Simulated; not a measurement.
Level of theory: DFT PBE, scalar-relativistic, plane waves, PAW. All cells share a 420 eV cutoff and Γ-centred k meshes spaced at most about 0.3 Å⁻¹ (about 0.25 or finer for metals, 2π included). No spin polarisation.

Each guess is relaxed in cell and atoms at zero pressure, on a coarse mesh first where it starts far from rest and then on a converged one. The steps can't lower the symmetry of the start, but it can rise. Energies are static (0 K, no zero-point motion).

Two unrelaxed guesses for Si₅C:

Guess 1.

```yaml
crystal:
  lattice:
    - [0.00000, 3.50322, 3.50322]
    - [3.50322, 0.00000, 3.50322]
    - [3.50322, 3.50322, 0.00000]
  atoms:
    - { symbol: Si, position: [0.12500, 0.62500, 0.62500] }
    - { symbol: Si, position: [0.62500, 0.62500, 0.62500] }
    - { symbol: Si, position: [0.62500, 0.12500, 0.62500] }
    - { symbol: Si, position: [0.62500, 0.62500, 0.12500] }
    - { symbol: Si, position: [0.25000, 0.25000, 0.25000] }
    - { symbol: C, position: [0.00000, 0.00000, 0.00000] }
```

Guess 2.

```yaml
crystal:
  lattice:
    - [2.14348, 0.00000, 0.00000]
    - [-1.07174, 1.85631, 0.00000]
    - [0.00000, 0.00000, 22.31596]
  atoms:
    - { symbol: Si, position: [0.33333, 0.66667, 0.66667] }
    - { symbol: Si, position: [0.33333, 0.66667, 0.00000] }
    - { symbol: Si, position: [0.33333, 0.66667, 0.33333] }
    - { symbol: Si, position: [0.66667, 0.33333, 0.66667] }
    - { symbol: Si, position: [0.66667, 0.33333, 0.33333] }
    - { symbol: C, position: [0.66667, 0.33333, 0.00000] }
```

Problem. Which guess leads to the lower structure, and by how much?

Solution. Guess 2 ends lower, by 0.83 eV/atom. Guess 1: F-43m at 14.3 Å³/atom → F-43m at 14.4 Å³/atom; Guess 2: P-6m2 at 14.8 Å³/atom → P-6m2 at 20.4 Å³/atom. Counting Si atoms around C (those within 1.25 times the shortest such distance or 1.15 times the sum of covalent radii, 1.27 where that leaves under three; the shortest distance is added where it exceeds 1.18 times the sum of covalent radii), the end of guess 1 has C 16 from 2.9 Å and the end of guess 2 has C 3. The end of guess 1 holds Si–Si bonds in all directions (shortest 2.47 Å); the end of guess 2 holds Si–Si nets (shortest 2.34 Å). End of guess 1. Conventional cell: a = 7.011 Å. Si on a site of symmetry 3m is surrounded by 6 Si at 2.47–2.49 Å, 3 C at 2.91 Å and 3 Si at 2.91 Å; around Si on a site of symmetry -43m lie 12 Si at 2.91 Å and 4 C at 3.04 Å; C is surrounded by 16 Si at 2.91–3.04 Å (long against covalent radii, as for large ions). End of guess 2. Conventional cell: a = 3.147 Å, c = 14.261 Å. Around Si on a site of symmetry 3m lie 4 Si at 2.34–2.39 Å; Si on a site of symmetry -6m2 has 3 C at 1.82 Å; C has 3 Si at 1.82 Å; 1 more site not described.

Ends held by symmetry can be saddle points. Neither end is the lowest form computed: that has space group P2_1 (No. 4) and lies 159 meV/atom below the better end. Even the lowest of the cells shown lies +0.57 eV/atom against the elements. Weakly bound directions are ill-defined at this level, which has no dispersion term (P-6m2), and this can change margins and order among such cells. C stands nearly free of neighbours here, and without spin polarisation the energy of such atoms comes out too high. Some candidate types were left out of the draw beforehand, so a known form may be missing.
